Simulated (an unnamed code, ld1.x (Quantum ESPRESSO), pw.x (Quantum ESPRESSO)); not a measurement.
**Sc: does the TM potential hold in the solid?**

| Quantity | Value |
| --- | --- |
| Element | Sc |
| Generator | ld1.x (Quantum ESPRESSO) 7.5 |
| Type | norm-conserving Troullier–Martins (Kleinman–Bylander form) |
| Functional | PBE |
| Relativity | scalar-relativistic |
| Frozen core | [Ar] |
| Valence charge | 3 |
| Reference configuration | 3d1 4s1 4p0 (charge +1) |
| Partial waves | 4p (bound, empty): rc 2.95 bohr; 3d (bound): rc 2.30 bohr; 4s (bound): rc 2.85 bohr |
| Local potential | the s channel |
| Core correction | none |

Atomic tests: cutoffs needed: 40 Ry and 45 Ry (the cutoffs (Ry, on a coarse ladder) from which the occupation-weighted sum of valence levels, in a spherical-Bessel basis at the reference potential, stays within 10 and 1 mRy of its value at 400 Ry); ghost test: no extra level below or beside the all-electron valence levels (p, d, s, f tested) (spherical-Bessel basis up to 400 Ry, 20 bohr box); largest excitation error: +702 meV (all-electron minus pseudo) for 3d0 4s2 4p0, out of 7 test configurations.

Crystal test: fcc Sc in pw.x 7.5, no spin, 12³ k-points, Fermi–Dirac smearing 0.01 Ry, cutoffs 55/220 Ry. The reference is all-electron LAPW (unnamed code) with the same functional, mesh and smearing; V0 and B0 come from Birch–Murnaghan fits to the pressures at five volumes. Errors are pseudo minus all-electron; Δ is the rms difference of the E(V) curves that follow from these fits, minima aligned, over ±6 % about the mean V0. Mesh and smearing are coarse, so the numbers serve the comparison and aren't converged zero-temperature values; the lattice is a test structure that the element need not adopt.

```
V (Å³/atom)  P all-electron (GPa)  P pseudo (GPa)
     23.612                  2.83            6.51
     24.234                  1.35            4.85
     24.855                  0.01            3.35
     25.476                 -1.19            1.99
     26.098                 -2.28            0.77
```

All-electron: a0 = 4.633 Å (V0 = 24.86 Å³/atom), B0 = 50.8 GPa.

Pseudopotential: mean pressure error (GPa): +3.35. The pressure does not cross zero within the volumes sampled, so no fit is given. This is a poor potential for the solid.

Question: At the middle volume, how do free energy and pressure move when the wave cutoff is lowered (ecutrho kept at four times it)?

Answer:

```
cutoff (Ry)  shift of F (meV/atom)  shift of P (GPa)
         25                +1492.2            -22.94
         33                 +248.0             -8.42
         44                   +7.5             -0.52
```

The run at the middle volume (72 k-points, 18 iterations) took about 13 s on one core of a shared host (Neoverse-V2, 96 threads, 742 GiB, load 42).
